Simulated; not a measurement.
The calculation used an electronic-structure code, DFT PBE, scalar-relativistic, plane waves, PAW, and for the lanthanide a 4f-in-core norm-conserving potential. Several structures of Pr₄Sb from a search were relaxed, and the powder pattern of one of them was computed from 10° to 70° in 2θ (λ = 1.5406 Å).

Cu Kα1 powder pattern (kinematic, no thermal factors).
2θ (°) (relative intensity): 12.68 (14), 17.97 (8), 22.43 (30), 25.53 (44), 25.85 (8), 28.60 (6), 28.89 (5), 34.24 (100), 36.41 (42), 36.65 (4), 38.70 (2), 40.89 (2), 43.19 (22), 45.79 (11), 47.13 (3), 47.71 (1), 49.58 (1), 52.44 (15), 52.62 (3), 53.16 (12), 54.88 (2), 57.73 (9), 59.21 (8), 59.37 (1), 59.87 (19), 63.05 (1), 64.13 (32)

Question: Which structure gives it?
A.

Space group P4/mmm (No. 123). a = 6.974 Å, b = 6.974 Å, c = 3.960 Å, α = 90.00°, β = 90.00°, γ = 90.00°
```tsv
atom	site	symmetry	x	y	z
Pr	4k	m.2m	0.7470	0.7470	0.5000
Sb	1a	4/mmm	0.0000	0.0000	0.0000
```

B.

Space group Cmmm (No. 65). a = 5.770 Å, b = 14.219 Å, c = 4.354 Å, α = 90.00°, β = 90.00°, γ = 90.00°
```
atom  site  symmetry       x       y       z
  Pr    4j       m2m  0.5000  0.1228  0.5000
  Pr    4i       m2m  0.5000  0.3327  0.0000
  Sb    2d       mmm  0.0000  0.0000  0.5000
```

C.

Space group I4/mmm (No. 139). a = 6.200 Å, b = 6.200 Å, c = 10.042 Å, α = 90.00°, β = 90.00°, γ = 90.00°
```tsv
atom	site	symmetry	x	y	z
Pr	4e	4mm	0.0000	0.0000	0.3057
Pr	4c	mmm.	0.0000	0.5000	0.0000
Sb	2a	4/mmm	0.0000	0.0000	0.0000
```

Answer: A. Its strongest line, at 2θ = 34.24°, has d = λ/(2 sin θ) = 2.617 Å and is the (2 0 1) reflection of the conventional P4/mmm cell with a = 6.974 Å, c = 3.960 Å. The others have their strongest lines at 28.8° (I4/mmm); 31.9° (Cmmm). In energy it lies 295 meV/atom above the lowest of those shown.

These are computed cells and needn't be stable.

The lanthanide is trivalent by construction, without f bands, f moments or other valences.

Timing: 3 of the runs behind this (PBE cell relaxation; inputs of 5 atoms) took 86 s to 3.6 min of wall time each, on 1 to 4 threads of Arm Neoverse V2. Launch command of the longest: `dft run input.yaml --threads 1 --pin off --max-ram 2816MiB --backend cpu --events-out ev --progress --plain --runs-dir out`. The hosts were shared, and the program was a development build.
